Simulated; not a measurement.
**NaTiPt₂: a bulk modulus from differences**

It was reached by relaxing an invented guess, and it needn't be the stable form of this composition.

The calculation used DFT PBE, scalar-relativistic, plane waves, PAW. Settings of the last relaxation (4-atom cell): 420 eV, 16×16×6 k points, Gaussian smearing of 0.10 eV, no spin polarisation.

```cif
data_structure
_symmetry_space_group_name_H-M 'P4/mmm'
_symmetry_Int_Tables_number 123
_cell_length_a 3.0523
_cell_length_b 3.0523
_cell_length_c 7.6892
_cell_angle_alpha 90.000
_cell_angle_beta 90.000
_cell_angle_gamma 90.000
_cell_volume 71.64
loop_
_atom_site_label
_atom_site_type_symbol
_atom_site_symmetry_multiplicity
_atom_site_Wyckoff_symbol
_atom_site_fract_x
_atom_site_fract_y
_atom_site_fract_z
_atom_site_occupancy
Na1 Na 1 c 0.50000 0.50000 0.00000 1
Ti1 Ti 1 d 0.50000 0.50000 0.50000 1
Pt1 Pt 2 g 0.00000 0.00000 0.70105 1
```

The cell was set to several volumes, with shape and atoms relaxed at each where symmetry leaves them free. Pressure is positive in compression, and energies count from the lowest row. No row has a gap on its mesh.

```tsv
row	V (Å³/atom)	P (GPa)	ΔE (meV/atom)
1	15.760	11.14	65.3
2	16.297	7.49	34.2
3	16.835	?	?
4	17.372	2.05	3.4
5	17.909	0.01	0.0
6	18.446	-1.75	3.0
7	18.984	-3.26	11.3
8	19.700	-5.04	29.9
```

Q: Find B = −V·ΔP/ΔV from rows 4 and 6 and from rows 1 and 2, and from the two its slope B′ and its value B0 at zero pressure.

A: Rows 4 and 6 give −(17.372 + 18.446)/2 × (-1.75 − (2.05))/(18.446 − 17.372) = 63.4 GPa at a mean pressure of 0.15 GPa. Rows 1 and 2 give −(15.760 + 16.297)/2 × (7.49 − (11.14))/(16.297 − 15.760) = 108.9 GPa at a mean pressure of 9.32 GPa. So B′ = (108.9 − 63.4)/(9.32 − (0.15)) = 4.96 and B0 = 63.4 − 4.96 × (0.15) = 62.7 GPa. A third-order Birch–Murnaghan fit to all the energies gives B0 = 63.9 GPa and B′ = 4.7.

Q: Estimate the pressure and energy of row 3.

A: From row 5, V0 = 17.909 × (1 + (0.01)/62.7) = 17.912 Å³/atom. Murnaghan's form P = (B0/B′)·[(V0/V)^B′ − 1] gives (62.7/4.96) × [(17.912/16.835)^4.96 − 1] = 4.55 GPa; the computed pressure is 4.48 GPa, so the estimate is off by +0.07 GPa. The work of compression from row 4, with the mean of the two pressures, gives ΔE = 3.4 + (4.55 + 2.05)/2 × (17.372 − 16.835)/160.2 × 1000 = 14.5 meV/atom (1 eV/Å³ = 160.2 GPa); the computed value is 14.2 meV/atom.

Spin–orbit coupling, which can matter for Pt, is left out. All volumes keep the k mesh of the relaxed cell. Symmetry constrained the relaxation, so the result can be a saddle point.

Wall times with 4 atoms in the input, where recorded: PBE cell relaxation, 40 s; PBE fixed-volume relaxation (7 runs), 45 to 64 s each. They ran on one thread of Intel Xeon 6975P-C (Granite Rapids). Launch command: `dft run input.yaml --threads 1 --pin off --max-ram 3072MiB --backend cpu --events-out ev --progress --plain --runs-dir out`. Each time covers all that its run computed. The hosts were shared, and the program was a development build.
